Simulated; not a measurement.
input.yaml

```yaml
crystal:
  lattice:
    - [2.3337936476, 0.0, 0.0]
    - [-1.1668968238, 2.021124586, 0.0]
    - [0.0, 0.0, 3.7597252756]
  atoms:
    - { symbol: Co, position: [0.3333333333, 0.6666666667, 0.25] }
    - { symbol: Co, position: [0.6666666667, 0.3333333333, 0.75] }
hamiltonian:
  xc: lda
  pseudopotentials:
    kind: paw
    paw:
      Co: "pseudopotentials/Co.paw"
basis:
  ecutwfc: 420
  fft_grid_basis: typed
kpoints:
  mp_grid: { grid: [25, 25, 13], shift: [0, 0, 0] }
magnetization:
  spin_polarized: false
scf:
  occupations: { method: fermi_dirac, width: 0.1 }
output:
  stress: true
```

and its output:

```
Warning: the record states the generating functional pbe (its physics header spells it `PBE`), which answers neither for hamiltonian.xc's functional nor for the lda family's — results may be inconsistent (PPs are generated against a specific XC)
Engine: dft, x86_64-unknown-linux-gnu
Pseudopotentials: kind: paw
Pseudopotential: Co, paw, valence charge 17, recommended cutoff 420 eV (normal) 
Functional definition: SPW92
  exchange = slater_x
  correlation = pw_c
Crystal: 2 atoms, lattice volume = 17.734 Å³
Basis set: ecut = 420 eV, 337 PW (Γ)
Bands: 21, of which v1, the nominal top of the filled ones, is band 17 counted from 1 (16 counted from 0)
Symmetry: 24 space group operations
Space group: P63/mmc (ITA 194), of the structure as read, at distance tolerance 2.6e-5 Å
k-points: 455 of 8125
Non-local potential: Co, projectors of the file, l = 0: 3, l = 1: 2, l = 2: 3, l = 3: 1
PAW form: soft (Blöchl's): semilocal exchange-correlation on the pseudo side does not see the compensation charge
PAW frozen core: Co, regenerated for the run's functional, and the local potential with it (the file was generated under x = pbe(κ = 0.804, μ = 0.2195149727645171), c = pbe(β = 0.06672455060314922))
PAW one-centre angular grid: Co, 590 points (default); XC on 64 Gauss nodes
Initial density: superposition of atomic densities (neutral atoms: chi_scale 0, normalization atom), corrected by the library's trained network
Initial wavefunctions: pseudopotential atomic-orbital guess
Functional: x = slater, c = lda
SCF iter   1: F=—  HF=-10125.267642 eV  |F-HF|=—  |Δ(HF+E_count)|=         —  Δρ=2.70e-2  dr2=5.50e-2  ethr=1.77e-3  ⟨swp⟩=4.4  Hψ=35300  notcnv=0
SCF iter   2: F=—  HF=-10125.257524 eV  |F-HF|=—  |Δ(HF+E_count)|=   1.01e-2  Δρ=9.66e-3  dr2=6.93e-3  ethr=1.62e-4  ⟨swp⟩=3.0  Hψ=18350  notcnv=0
SCF iter   3: F=—  HF=-10125.256325 eV  |F-HF|=—  |Δ(HF+E_count)|=   1.20e-3  Δρ=1.13e-3  dr2=7.58e-5  ethr=2.04e-5  ⟨swp⟩=2.8  Hψ=17474  notcnv=0
SCF iter   4: F=—  HF=-10125.256298 eV  |F-HF|=—  |Δ(HF+E_count)|=   2.66e-5  Δρ=1.37e-4  dr2=7.27e-7  ethr=2.23e-7  ⟨swp⟩=2.0  Hψ=14222  notcnv=0
SCF iter   5: F=—  HF=-10125.256299 eV  |F-HF|=—  |Δ(HF+E_count)|=   1.11e-6  Δρ=6.47e-5  dr2=1.64e-7  ethr=2.14e-9  ⟨swp⟩=2.0  Hψ=17628  notcnv=0
SCF iter   6: F=-10125.256299 eV  HF=-10125.256299 eV  |F-HF|=1.15e-8  |Δ(HF+E_count)|=   5.53e-8  Δρ=1.64e-5  dr2=1.07e-8  ethr=2.94e-10  ⟨swp⟩=4.6  Hψ=36128  notcnv=0
SCF 1 converged in 6 iterations: F = -10125.256299 eV  dr2 = 1.07e-8
SCF converged after 6 iterations
Free energy (F): -10125.256299 eV
Harris-Foulkes:  -10125.256299 eV  (|F-HF|=1.15e-8)
Internal energy: -10125.112925 eV  (E = F + TS)
E sigma→0 (E₀):  -10125.184612 eV
Entropy (-TS):   -0.143374 eV (-71.687 meV/atom)
Fermi energy:    23.384852 eV
--- Per-component energies (eV) ---
  E_band       = -337.868849
  E_kinetic    = 922.673027
  E_local      = -5085.391672  (includes V_loc(G=0)·N_el)
  E_nonlocal   = 917.492600
  E_hartree    = 2152.205197
  E_xc         = -320.533006
  E_vxc        = -416.197566  (∫ρ·V_xc dr)
  E_paw        = -2905.672503  (= ΣΔE_a)
  E_vpaw       = -980.854492  (= ΣTr[D̂ρ^β])
  E_aug_tail   = 0.000032  (compensation charges beyond the density's cutoff)
  E_ewald      = -5806.723101
  E_core_change = 0.836501  (= ΣΔE_core)
  E_smearing   = -0.143374  (= −TS)
  E_closure    = 0.000000  (closes the sum)
  Σ components = -10125.256299   (vs F -10125.256299, Δ=0.00e0)
--- Stress (GPa, compression-positive) ---
       31.196336      -0.000000       0.000000
       -0.000000      31.196336       0.000000
        0.000000       0.000000      31.955989
  P = ⅓ Tr σ = 31.4496 GPa (314.496 kbar)
```

Timing: a run of the calculation behind this (2 atoms in its input) took 1.6 s (wall time) on 4 threads (processor not recorded). The program was a development build.
